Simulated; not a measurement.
MgCd3Te4: stable or not

It was reached by relaxing an invented guess, and it needn't be the stable form of this composition.

Theory: DFT PBE, scalar-relativistic, plane waves, PAW. Cutoff 420 eV, Γ-centred 6×6×2 mesh (8-atom cell), Gaussian smearing of 0.02 eV, no spin polarisation.

```xyz
8
Lattice="4.6696 0.0000 0.0000 0.0000 4.6696 0.0000 0.0000 0.0000 13.1342" Properties=species:S:1:pos:R:3 pbc="T T T"
Mg    0.0000    0.0000    6.5671
Cd    0.0000    0.0000    0.0000
Cd    2.3348    2.3348    3.3162
Cd    2.3348    2.3348    9.8180
Te    2.3348    0.0000    4.9816
Te    0.0000    2.3348    8.1526
Te    2.3348    0.0000   11.4764
Te    0.0000    2.3348    1.6578
```

Energies over the elements count from the elements' standard structures at the same level, with no fitted energy shifts.

Question: These tests were run: energy against the elements; phonons on a 2×2×1 q mesh; elastic tensor. What do they show?

Answer:

```json
{"test": "energy against the elements", "result": "−0.566 eV/atom"}
{"test": "phonons on a 2×2×1 q mesh", "result": "no imaginary mode on the mesh, but the interpolation dips to 13i cm⁻¹ between its points"}
{"test": "elastic tensor", "result": "least eigenvalue 8 GPa"}
```

It fails none of these tests outright. Other phases of the system weren't compared here, so this isn't yet thermodynamic stability. Undecided within the accuracy: phonons on a 2×2×1 q mesh.

These runs have no spin–orbit coupling, which can matter for Te. The reference form of Te is held partly by dispersion forces, which this level lacks. The run for the phonons used a 6×6×2 k mesh. The run for the elastic tensor used a 6×6×2 k mesh.

Wall-clock times, where recorded: PBE single point (8 atoms), 8.9 s; PBE cell relaxation (8 atoms), 24 s; PBE elastic-constant run (8 atoms), 13 min; PBE phonon run, 22 min. They ran on 4 threads of Intel Xeon Platinum 8259CL (Skylake/Cascade Lake). Launch command: `dft run input.yaml --threads 4 --pin off --max-ram 8192MiB --backend cpu --events-out ev --progress --plain --runs-dir out`. The times give a sense of scale, and aren't a controlled comparison. The hosts were shared with other jobs. The program was a development build.
